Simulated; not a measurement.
The elements of this relaxed trial crystal are hidden behind letters.

```
lattice vectors (Å)
   1.4745    0.8513    7.6870
  -1.4745    0.8513    7.6870
   0.0000   -1.7026    7.6870
fractional positions
X 0.1224 0.1224 0.1224
X 0.8776 0.8776 0.8776
X 0.0000 0.0000 0.0000
Z 0.3976 0.3976 0.3976
Z 0.7318 0.7318 0.7318
Z 0.6024 0.6024 0.6024
Z 0.2682 0.2682 0.2682
```

The calculation used DFT PBE, scalar-relativistic, plane waves, PAW. The final run on the 7-atom cell used 420 eV, a Γ-centred 12×12×12 mesh, 0.10 eV smearing and collinear spin.

```
Space group                                 : R-3m (No. 166)
Conventional cell                           : a = 2.949 Å, c = 23.061 Å
Volume per atom                             : 8.27 Å³
Density                                     : 5.71 g/cm³
Energy over the elements                    : −0.35 eV/atom
Gap on the 12×12×12 mesh of the 7-atom cell : 0 eV (a metal)
Net moment per atom                         : 0.00 μB
```

Energies are uncorrected and count from the elements' standard states at the same level.

Problem. X is a d-block element of period 4 and Z is a p-block element of period 2. Which elements are they?

Solution. X = Cr, Z = B, so the formula is Cr3B4. Density times volume gives a mean mass of 5.71 × 8.27/1.6605 = 28.4 u per atom, and this set has 28.5 u. Cr on a site of symmetry 3m is surrounded by 6 B at 2.15–2.17 Å; Cr on a site of symmetry -3m has 12 B at 2.26–2.27 Å; B on its first site has 3 B at 1.70 Å and 6 Cr at 2.17–2.26 Å; 1 more site not described. Other sets within the hints have nearly the same mass, so mass alone doesn't settle it; this one was computed.

A later test with randomly moved atoms came back to the same energy, though modes that don't fit the test's cell weren't probed.

Time and hardware: of two of the runs behind this (PBE cell relaxation; inputs of 7 atoms), the shorter needed 89 s of wall time and the longer 4.4 min, on one thread of Intel Xeon at 2.7 GHz. Launch command: `dft run input.yaml --threads 1 --pin off --max-ram 2560MiB --backend cpu --events-out ev --progress --plain --runs-dir out`. The hosts were shared, so the times are rough. The program was a development build.
